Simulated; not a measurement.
Tetradymite Bi2S3 at its r2SCAN+rVV10 geometry, run at 4 levels of theory. The calculation is spin-unpolarised, and the structure need not be a phase that has been made.

The LDA input:
```yaml
crystal:
  lattice:
    - [2.007633899, 1.159107972, 9.3599410043]
    - [-2.007633899, 1.159107972, 9.3599410043]
    - [0.0, -2.318215944, 9.3599410043]
  atoms:
    - { symbol: Bi, position: [0.3996782764, 0.3996782764, 0.3996782764] }
    - { symbol: Bi, position: [0.6003217236, 0.6003217236, 0.6003217236] }
    - { symbol: S, position: [0.2159356813, 0.2159356813, 0.2159356813] }
    - { symbol: S, position: [0.7840643187, 0.7840643187, 0.7840643187] }
    - { symbol: S, position: [0.0, 0.0, 0.0] }
kpoints:
  mp_grid: { grid: [8, 8, 8] }
  band_path:
    path:
      - [0.0, 0.0, 0.0]
      - [0.5, 0.5, 0.5]
      - [0.8231095814, 0.1768904186, 0.5]
      - [0.5, -0.1768904186, 0.1768904186]
      - [0.5, 0.0, 0.0]
      - [0.3384452093, -0.3384452093, 0.0]
      - [0.6615547907, 0.0, 0.3384452093]
      - [0.5, 0.0, 0.5]
    npoints: 1
hamiltonian:
  xc: lda
scf:
  occupations: { method: fixed }
  n_extra_bands: 5
output:
  forces: true
  stress: true
  eigenvalues: true
```

Main results, then, where recorded, the levels near the gap in eV from the Fermi energy (columns number the bands from 0), one row a point of the path (Γ, T, H₂, H₀, L, S₀, S₂, F):
```
Crystal: 5 atoms, lattice volume = 130.687 Å³
Symmetry: 12 space group operations
Space group: R-3m (ITA 166)
```
```
Basis set: ecut = 420 eV, 2575 PW (Γ), FFT grids on a1−a3, a2−a3, a3
k-points: 65 of 512
SCF converged after 7 iterations
Free energy (F): -26782.035646 eV
Fermi energy:    7.214818 eV
--- Forces (eV/Å), atoms counted from 1 ---
  atom   1  Bi      0.00000      0.00000    -0.07390
  atom   2  Bi      0.00000      0.00000      0.07390
  atom   3  S       0.00000      0.00000      0.07352
  atom   4  S       0.00000      0.00000    -0.07352
  atom   5  S       0.00000      0.00000      0.00000
--- Stress (GPa, compression-positive) ---
       -2.273841       0.000000       0.000000
        0.000000      -2.273841       0.000000
        0.000000       0.000000      -2.245481
  P = ⅓ Tr σ = -2.2644 GPa (-22.644 kbar)
```
```tsv
band_20	band_21	band_22	band_23	band_24	band_25	band_26
-1.732	-1.217	-1.217	0.000	0.596	1.968	1.968
-1.306	-1.306	-1.230	-0.182	0.689	2.151	2.151
-2.434	-1.671	-0.820	-0.493	2.238	2.882	3.190
-2.434	-1.671	-0.820	-0.493	2.238	2.882	3.190
-2.499	-1.691	-1.237	-0.433	1.282	2.615	3.171
-2.655	-1.635	-0.857	-0.509	2.264	3.000	3.093
-2.655	-1.635	-0.857	-0.509	2.264	3.000	3.093
-1.653	-1.562	-1.458	-0.783	1.584	2.612	3.028
```

With LDA the gap is 0.60 eV and direct, at Γ.

Problem. Another run on the same cell gave
```
Basis set: ecut = 500 eV, 3335 PW (Γ), FFT grids on a1−a3, a2−a3, a3
k-points: 65 of 512
SCF converged after 8 iterations
Free energy (F): -27541.546580 eV
Fermi energy:    7.359413 eV
--- Forces (eV/Å), atoms counted from 1 ---
  atom   1  Bi      0.00000      0.00000      0.03856
  atom   2  Bi      0.00000      0.00000    -0.03856
  atom   3  S       0.00000      0.00000      0.04339
  atom   4  S       0.00000      0.00000    -0.04339
  atom   5  S       0.00000      0.00000      0.00000
--- Stress (GPa, compression-positive) ---
        0.944134       0.000000       0.000000
        0.000000       0.944134       0.000000
        0.000000       0.000000       0.900071
  P = ⅓ Tr σ = 0.9294 GPa (9.294 kbar)
```
```tsv
band_20	band_21	band_22	band_23	band_24	band_25	band_26
-1.766	-1.394	-1.394	0.000	1.009	2.241	2.241
-1.487	-1.487	-1.135	-0.206	1.076	2.419	2.419
-2.537	-1.817	-0.891	-0.542	2.603	3.245	3.540
-2.537	-1.817	-0.891	-0.542	2.603	3.245	3.540
-2.562	-1.800	-1.414	-0.447	1.663	2.909	3.556
-2.774	-1.787	-0.914	-0.564	2.628	3.367	3.439
-2.774	-1.787	-0.914	-0.564	2.628	3.367	3.439
-1.687	-1.675	-1.633	-0.789	1.925	2.958	3.317
```
Which level of theory and mesh gave it?

Solution. It is r2SCAN, on 8×8×8; the blocks that differ from the first input, but for the band path:
```yaml
hamiltonian:
  xc: r2scan
```
r2SCAN gives a direct gap of 1.01 eV at Γ. With the atoms held, the mean pressure is +0.93 GPa (compression positive).

Problem. Another run on the same cell gave
```
Basis set: ecut = 420 eV, 2575 PW (Γ), FFT grids on a1−a3, a2−a3, a3
k-points: 13 of 64
hybrid outer 1: dexx = +1.511e-2 eV, tail = 3.99e-5 eV
hybrid outer 2: dexx = +5.546e-7 eV, tail = 9.41e-9 eV, Δε = 1.90e-3 eV, ΔF = 6.31e-3 eV/Å
hybrid SCF converged: 2 outer / 13 inner (+5 warm-up)
Free energy (F): -27509.796286 eV
Fermi energy:    7.114222 eV
--- Forces (eV/Å), atoms counted from 1 ---
  atom   1  Bi      0.00000      0.00000      0.09958
  atom   2  Bi      0.00000      0.00000    -0.09958
  atom   3  S       0.00000      0.00000      0.26322
  atom   4  S       0.00000      0.00000    -0.26322
  atom   5  S       0.00000      0.00000      0.00000
--- Stress (GPa, compression-positive) ---
       -0.028262       0.000000       0.000000
        0.000000      -0.028262       0.000000
        0.000000       0.000000       0.004288
  P = ⅓ Tr σ = -0.0174 GPa (-0.174 kbar)
```
```tsv
band_20	band_21	band_22	band_23	band_24	band_25	band_26
-1.884	-1.508	-1.508	0.000	1.280	2.644	2.644
-1.604	-1.604	-1.134	-0.262	1.365	2.830	2.830
-2.743	-1.929	-0.952	-0.571	2.958	3.667	3.975
-2.743	-1.929	-0.952	-0.571	2.958	3.667	3.975
-2.750	-1.949	-1.529	-0.477	1.979	3.328	3.992
-2.992	-1.903	-0.972	-0.595	2.985	3.788	3.874
-2.992	-1.903	-0.972	-0.595	2.985	3.788	3.874
-1.824	-1.806	-1.761	-0.830	2.246	3.367	3.754
```
Which level of theory and mesh gave it?

Solution. It is HSE06, judged by the exchange loop and the size of the gap (a near hybrid could fit too), on 4×4×4; the blocks that differ from the first input, but for the band path:
```yaml
kpoints:
  mp_grid: { grid: [4, 4, 4] }
hamiltonian:
  xc: hse06
```
With HSE06 the gap is 1.28 eV and direct, at Γ. The mean stress, 0.0 GPa, is small, and the program warns that its thresholds are loose for a hybrid's stress.

Problem. Another run on the same cell gave
```
Basis set: ecut = 500 eV, 3335 PW (Γ), FFT grids on a1−a3, a2−a3, a3
k-points: 13 of 64
hybrid outer 1: dexx = +1.319e-2 eV, tail = 3.15e-5 eV
hybrid outer 2: dexx = +1.408e-6 eV, tail = 8.44e-9 eV, Δε = 2.00e-3 eV, ΔF = 1.05e-2 eV/Å
hybrid outer 3: dexx = +1.828e-10 eV, tail = 1.40e-10 eV, Δε = 2.34e-5 eV, ΔF = 3.40e-5 eV/Å
hybrid SCF converged: 3 outer / 15 inner (+6 warm-up)
Free energy (F): -27535.479752 eV
Fermi energy:    6.719454 eV
--- Forces (eV/Å), atoms counted from 1 ---
  atom   1  Bi      0.00000      0.00000      0.20401
  atom   2  Bi      0.00000      0.00000    -0.20401
  atom   3  S       0.00000      0.00000      0.34641
  atom   4  S       0.00000      0.00000    -0.34641
  atom   5  S       0.00000      0.00000      0.00000
--- Stress (GPa, compression-positive) ---
       -0.559467       0.000000       0.000000
        0.000000      -0.559467       0.000000
        0.000000       0.000000      -0.500303
  P = ⅓ Tr σ = -0.5397 GPa (-5.397 kbar)
```
```tsv
band_20	band_21	band_22	band_23	band_24	band_25	band_26
-1.993	-1.617	-1.617	0.000	2.072	3.380	3.380
-1.719	-1.719	-1.132	-0.305	2.157	3.575	3.575
-2.911	-2.073	-1.046	-0.631	3.770	4.497	4.837
-2.911	-2.073	-1.046	-0.631	3.770	4.497	4.837
-2.910	-2.081	-1.645	-0.503	2.767	4.099	4.824
-3.167	-2.045	-1.065	-0.660	3.798	4.636	4.720
-3.167	-2.045	-1.065	-0.660	3.798	4.636	4.720
-1.927	-1.924	-1.887	-0.868	3.041	4.157	4.547
```
Which level of theory and mesh gave it?

Solution. It is r2SCAN0, judged by the exchange loop and the size of the gap (a near hybrid could fit too), on 4×4×4; the blocks that differ from the first input, but for the band path:
```yaml
kpoints:
  mp_grid: { grid: [4, 4, 4] }
hamiltonian:
  xc: r2scan0
```
r2SCAN0 gives a direct gap of 2.07 eV at Γ. The mean pressure at these positions is -0.5 GPa, compression counted positive. The stress of a hybrid is loosely converged here.

The hybrids run on coarser meshes, which limits their stresses and small splittings of levels.

Totals of different functionals can't be compared.

Spin-orbit coupling is left out; in compounds of Pb, Bi, Tl or Hg it can lower a gap by up to about 1 eV, split its edges or invert the bands.

Run times: 7 timed runs behind this (inputs of 5 atoms) took 5.3 to 86 s of wall time each (median 28 s), on 2 threads of AMD EPYC 7R13 (Zen 3), plus one NVIDIA H100 GPU for 2 of the runs. Of these: LDA single point, 5.3 s on 2 threads; r2SCAN single point, 14 s on 2 threads; r2SCAN0 single point, 59 s on one NVIDIA H100 GPU, with 2 threads; HSE06 single point, 83 s on one NVIDIA H100 GPU, with 2 threads; r2SCAN+rVV10 relaxation, 86 s on 2 threads. Launch command of the longest: `dft run input.yaml --threads 2 --pin off --max-ram 29491MiB --backend cpu --events-out ev --progress --plain --runs-dir out`. The times give a sense of scale, and aren't a controlled comparison. The hosts were shared, so the times are rough. The program was a development build.
